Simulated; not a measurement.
The calculation used DFT PBE, scalar-relativistic, plane waves, PAW. All cells share a 420 eV cutoff and Γ-centred k meshes spaced about 0.3 Å⁻¹ or finer (0.25 for metals, 2π included). No spin polarisation.

All energies are static (0 K, no zero-point motion).

Compare these two cells of ZrMo2C3, each relaxed at this level.

1.

```yaml
crystal:
  lattice:
    - [-1.58578, 1.58578, 6.66618]
    - [1.58578, -1.58578, 6.66618]
    - [1.58578, 1.58578, -6.66618]
  atoms:
    - { symbol: Zr, position: [0.00000, 0.00000, 0.00000] }
    - { symbol: Mo, position: [0.33409, 0.33409, 0.00000] }
    - { symbol: Mo, position: [0.66590, 0.66590, 0.00000] }
    - { symbol: C, position: [0.17153, 0.17153, 0.00000] }
    - { symbol: C, position: [0.82847, 0.82847, 0.00000] }
    - { symbol: C, position: [0.50000, 0.50000, 0.00000] }
```

2.

```yaml
crystal:
  lattice:
    - [1.54492, 0.89196, 8.11553]
    - [-1.54492, 0.89196, 8.11553]
    - [0.00000, -1.78392, 8.11553]
  atoms:
    - { symbol: Zr, position: [0.00063, 0.00063, 0.00063] }
    - { symbol: Mo, position: [0.55661, 0.55661, 0.55661] }
    - { symbol: Mo, position: [0.44200, 0.44200, 0.44200] }
    - { symbol: C, position: [0.27442, 0.27442, 0.27442] }
    - { symbol: C, position: [0.72557, 0.72557, 0.72557] }
    - { symbol: C, position: [0.16744, 0.16744, 0.16744] }
```

Question: Which form is favoured at zero pressure, and by what margin per atom?

Answer: Cell 2 is lower, by 140 meV/atom. Cell 1 has Zr and Mo ordered on rock salt sites, space group I4/mmm (No. 139), 11.2 Å³/atom and no gap on its mesh; cell 2 has space group R3m (No. 160), 11.2 Å³/atom and no gap. In cell 1, around Zr lie 6 C at 2.24–2.29 Å, 8 Mo at 3.15 Å and 4 Zr at 3.17 Å; Mo has 6 C at 2.17–2.24 Å and 4 Zr at 3.15 Å; C on a site of symmetry 4mm has 5 Mo at 2.17–2.24 Å and 1 Zr at 2.29 Å; 1 more site not described. In cell 2, around Zr lie 6 C at 2.28–2.30 Å, 6 Zr at 3.09 Å and 6 Mo at 3.18–3.23 Å; around Mo on its first site lie 6 C at 2.18–2.24 Å, 1 Mo at 2.79 Å, 6 Mo at 3.09 Å and 3 Zr at 3.23 Å; around C on its first site lie 3 Mo at 2.18 Å, 3 Zr at 2.30 Å and 1 C at 2.60 Å; 3 more sites not described. Both come from trial cells of a structure search.

Trial moments fell under 0.15 μB along the way in I4/mmm and R3m; another start might hold them. With atoms moved at random, cell 2 came back. Cell 1 had no clear such test and can be a saddle point.

Wall-clock times, where recorded: PBE single point (2 runs, 6 atoms), 14 s each on one thread; PBE cell relaxation (2 runs, 6 atoms), 87 s to 2.1 min each on one thread; PBE phonon run, 12 min on 3 threads. They ran on Intel Xeon Gold 6455B (Sapphire Rapids). Launch command of the longest: `dft run input.yaml --threads 3 --pin off --max-ram 7680MiB --backend cpu --events-out ev --progress --plain --runs-dir out`. This isn't a like-for-like benchmark. The hosts were shared, so the times are rough. The program was a development build.
